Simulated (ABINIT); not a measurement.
TiSe:

```xyz
2
Lattice="3.2036 0.0000 0.0000 0.0000 3.2036 0.0000 0.0000 0.0000 3.2036" Properties=species:S:1:pos:R:3 pbc="T T T"
Ti    0.0000    0.0000    0.0000
Se    1.6018    1.6018    1.6018
```

The cell was built by a generator and needn't be a form met in nature.

Base run:

| Quantity | Value |
| --- | --- |
| Program | ABINIT 10.8.3 (patched build) |
| Functional | PBEsol |
| Potentials or basis | unnamed-code PAW PBE default generated set, frozen core |
| Cutoff | 381 eV |
| k mesh | 6 × 6 × 6 |
| Occupations | fermi-dirac, width 0.05 eV |
| Spin | no spin polarisation |

Its results: band gap on the k mesh none (metal or under the smearing width); pressure -5.3 GPa.

Q: The run is repeated on the same cell with these changes: functional from PBEsol to LDA; potentials or basis from unnamed-code PAW PBE default generated set, frozen core to PseudoDojo NC SR LDA v0.4 stringent; cutoff from 381 eV to 1306 eV; valence electrons from 28 to 36. What comes out?

A: Band gap on the k mesh none (metal or under the smearing width); pressure -10.3 GPa.

Caveats: the PAW data sets were made with another functional, which shifts forces and pressure a little (some runs); the atomic spheres overlap (some runs).

Wall times with 2 atoms in the input: LDA single point, 50 s; PBEsol single point, 52 s. They ran on one thread of Arm Neoverse V1. Launch command: `abinit run.abi > log 2>&1`. Each time covers all that its run computed. The hosts were shared with other jobs, which can slow a run.
